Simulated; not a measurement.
**ScAu2, relaxation**

Run with:

```bash
dft run input.yaml --threads 2 --pin off --max-ram 3584MiB --backend cpu --events-out ev --progress --plain --runs-dir out
```

Input:

```yaml
crystal:
  lattice:
    - [0.0, 3.806376, 3.806376]
    - [3.806376, 0.0, 3.806376]
    - [3.806376, 3.806376, 0.0]
  atoms:
    - { symbol: Sc, position: [0.0, 0.0, 0.0] }
    - { symbol: Sc, position: [0.25, 0.25, 0.25] }
    - { symbol: Au, position: [0.625, 0.625, 0.625] }
    - { symbol: Au, position: [0.125, 0.625, 0.625] }
    - { symbol: Au, position: [0.625, 0.625, 0.125] }
    - { symbol: Au, position: [0.625, 0.125, 0.625] }
  symmetry: { tolerance: 0.0003 }
kpoints:
  mp_grid: { grid: [8, 8, 8], shift: [0, 0, 0] }
magnetization:
  spin_polarized: false
scf:
  occupations: { method: fermi_dirac }
  lower_state_search: "off"
hamiltonian:
  pseudopotentials: { kind: paw }
  xc: pbe
basis:
  ecutwfc: 420
  fft_grid_basis: typed
relax:
  max_steps: 40
  cell: { p_target: 20.0 }
  f_tol: 0.03
output:
  forces: true
  stress: true
  eigenvalues: true
  bader: true
  populations: true
  elf: true
  write_potential: true
  volumetric_format: npy
  dos:
    e_range: [-12, 8]
    de: 0.05
    projected: { site_lists: { Au: [Au], Sc: [Sc] } }
checkpoint:
  read: saved_state
```

Origin of the cell: a known structure type with other elements, at an estimated volume, so it need not be a known compound.

The smearing width isn't typed, so it takes its default of 0.1 eV.

The saved state is a converged single point of the same cell.

Steps («new basis» is an SCF on plane waves selected anew at the same cell):

| step | ΔH (meV/atom) | max force component (eV/Å) | P (GPa) | volume (Å³) | SCF iterations | step was |
| --- | --- | --- | --- | --- | --- | --- |
| 1 | 0.0 | 0.000 | 10.45 | 110.30 | 6 | accepted |
| 2 | 93.7 | 0.000 | 46.14 | 94.91 | 8 | rejected |
| 3 | -27.9 | 0.000 | 18.26 | 105.71 | 11 | accepted |
| 4 | -28.8 | 0.000 | 19.96 | 104.84 | 6 | accepted |
| 5 | -28.4 | 0.000 | 19.97 | 104.84 | 6 | new basis |

Step 1, with forces in eV/Å:

```xyz
6
Lattice="0.000 3.806 3.806 3.806 0.000 3.806 3.806 3.806 0.000" Properties=species:S:1:pos:R:3:forces:R:3 pbc="T T T" step=1
Sc    0.000    0.000    0.000    0.000    0.000    0.000
Sc    1.903    1.903    1.903    0.000    0.000    0.000
Au    4.758    4.758    4.758    0.000    0.000    0.000
Au    4.758    2.855    2.855    0.000    0.000    0.000
Au    2.855    2.855    4.758    0.000    0.000    0.000
Au    2.855    4.758    2.855    0.000    0.000    0.000
```

Step 3, with forces in eV/Å:

```xyz
6
Lattice="0.000 3.753 3.753 3.753 0.000 3.753 3.753 3.753 0.000" Properties=species:S:1:pos:R:3:forces:R:3 pbc="T T T" step=3
Sc    0.000    0.000    0.000    0.000    0.000    0.000
Sc    1.876    1.876    1.876    0.000    0.000    0.000
Au    4.691    4.691    4.691    0.000    0.000    0.000
Au    4.691    2.815    2.815    0.000    0.000    0.000
Au    2.815    2.815    4.691    0.000    0.000    0.000
Au    2.815    4.691    2.815    0.000    0.000    0.000
```

Step 5, with forces in eV/Å:

```xyz
6
Lattice="0.000 3.743 3.743 3.743 0.000 3.743 3.743 3.743 0.000" Properties=species:S:1:pos:R:3:forces:R:3 pbc="T T T" step=5
Sc    0.000    0.000    0.000    0.000    0.000    0.000
Sc    1.871    1.871    1.871    0.000    0.000    0.000
Au    4.678    4.678    4.678    0.000    0.000    0.000
Au    4.678    2.807    2.807    0.000    0.000    0.000
Au    2.807    2.807    4.678    0.000    0.000    0.000
Au    2.807    4.678    2.807    0.000    0.000    0.000
```

| Property | Result |
| --- | --- |
| Enthalpy lowered by | 28.4 meV/atom |
| Volume change | -4.94 % |
| Final pressure | 19.97 GPa |
| Relaxation steps listed | 5 |

Caveats: no spin-orbit coupling, though heavy elements are present; the relaxation held the start's symmetry, so the end may be a saddle point.

It ran for 48 s on 2 threads of Intel(R) Xeon(R) Platinum 8375C CPU @ 2.90GHz (Ice Lake), on a shared host, peak memory 0.58 GiB, from a saved density.
